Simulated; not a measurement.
All numbers below come from DFT PBE, scalar-relativistic, plane waves, PAW. Settings: cutoff 420 eV, Γ-centred meshes spaced at most about 0.3 Å⁻¹, and about 0.25 Å⁻¹ or finer for metals (2π included), Gaussian smearing. No spin polarisation.

These are static total energies at zero pressure.

Two forms of CsI2 were relaxed alike.

A.

Space group Fd-3m:1 (No. 227). a = 10.556 Å, b = 10.556 Å, c = 10.556 Å, α = 90.00°, β = 90.00°, γ = 90.00°
| atom | site | symmetry | x | y | z |
| --- | --- | --- | --- | --- | --- |
| Cs | 8b | -43m | 0.0000 | 0.0000 | 0.5000 |
| I | 16c | .-3m | 0.1250 | 0.1250 | 0.1250 |

B.

Space group P-6m2 (No. 187). a = 6.681 Å, b = 6.681 Å, c = 3.523 Å, α = 90.00°, β = 90.00°, γ = 120.00°
```json
{"atom": "Cs", "site": "1f", "symmetry": "-6m2", "x": "0.6667", "y": "0.3333", "z": "0.5000"}
{"atom": "I", "site": "1b", "symmetry": "-6m2", "x": "0.0000", "y": "0.0000", "z": "0.5000"}
{"atom": "I", "site": "1c", "symmetry": "-6m2", "x": "0.3333", "y": "0.6667", "z": "0.0000"}
```

Question: Which would you expect to be lower, and how large is the difference?

Answer: B is lower, by 70 meV/atom. A has space group Fd-3m (No. 227), 49.0 Å³/atom and no gap on its mesh; B has space group P-6m2 (No. 187), 45.4 Å³/atom and no gap. Counting I atoms around Cs (those within 1.25 times the shortest such distance or 1.15 times the sum of covalent radii, 1.27 where that leaves under three; a plus sign parts nearer from farther groups), A has Cs 12 and B has Cs 3+6. The denser one is the lower, and pressure would at first widen the difference. Both come from invented guesses. The lowest form computed isn't among them: it has space group I4/mmm (No. 139), 53.6 Å³/atom and lies 70 meV/atom below the best shown.

Spin–orbit coupling, which can matter for I, is left out. In P-6m2 an odd number of electrons in the primitive cell allows no gap without spin; a larger cell or a magnetic state could open one. A magnetic state wasn't ruled out in cells without spin, among them Fd-3m, P-6m2. Cells relaxed within their symmetry can be saddle points. Some structure types and database cells were kept out of the candidates from the start, so a known form may be missing.
